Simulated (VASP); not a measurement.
The system is MnBr2.

```xyz
3
Lattice="0.0000 3.3435 3.3435 3.3435 0.0000 3.3435 3.3435 3.3435 0.0000" Properties=species:S:1:pos:R:3 pbc="T T T"
Mn    0.0000    0.0000    0.0000
Br    1.6717    1.6717    1.6717
Br    5.0152    5.0152    5.0152
```

The cell comes from a database or a generator and needn't be the stable form of this composition.

Base run:

```yaml
Program: VASP 6.6.1
Functional: PBEsol
Potentials_or_basis: VASP PAW PBE potentials, release 64 (Mn_pv, Br)
Cutoff: 520 eV
k_mesh: 5 × 5 × 5
Occupations: gaussian, width 0.05 eV
Spin: no spin polarisation
Hubbard_terms: Mn d U = 5 eV
```

Its results: band gap on the k mesh none (metal or under the smearing width); pressure -7.0 GPa.

Task: The run is repeated on the same cell with these changes: hubbard terms from Mn d U = 5 eV to Mn d U = 4 eV; further incar settings from ALGO = Fast; EDIFF = 1e-06 to ALGO = Fast; EDIFF = 1e-07. What comes out?

Result: Band gap on the k mesh none (metal or under the smearing width); pressure -7.6 GPa.

Caveats: the PAW data sets were made with another functional, which shifts forces and pressure a little; an odd number of electrons without spin polarisation forces a metal; a magnetic or distorted state may lie lower; the run has no spin polarisation; U without spin polarisation on a metal has little footing.

Not every run made on this cell is shown here.

Timing: of two timed runs behind this (PBEsol+U single point; inputs of 3 atoms), the shorter needed 9.3 s of wall time and the longer 17 s, on one MPI rank of Intel Xeon 6975P-C (Granite Rapids). Launch command: `mpirun -np 1 vasp_std > vasp.out`. The hosts were shared with other jobs.
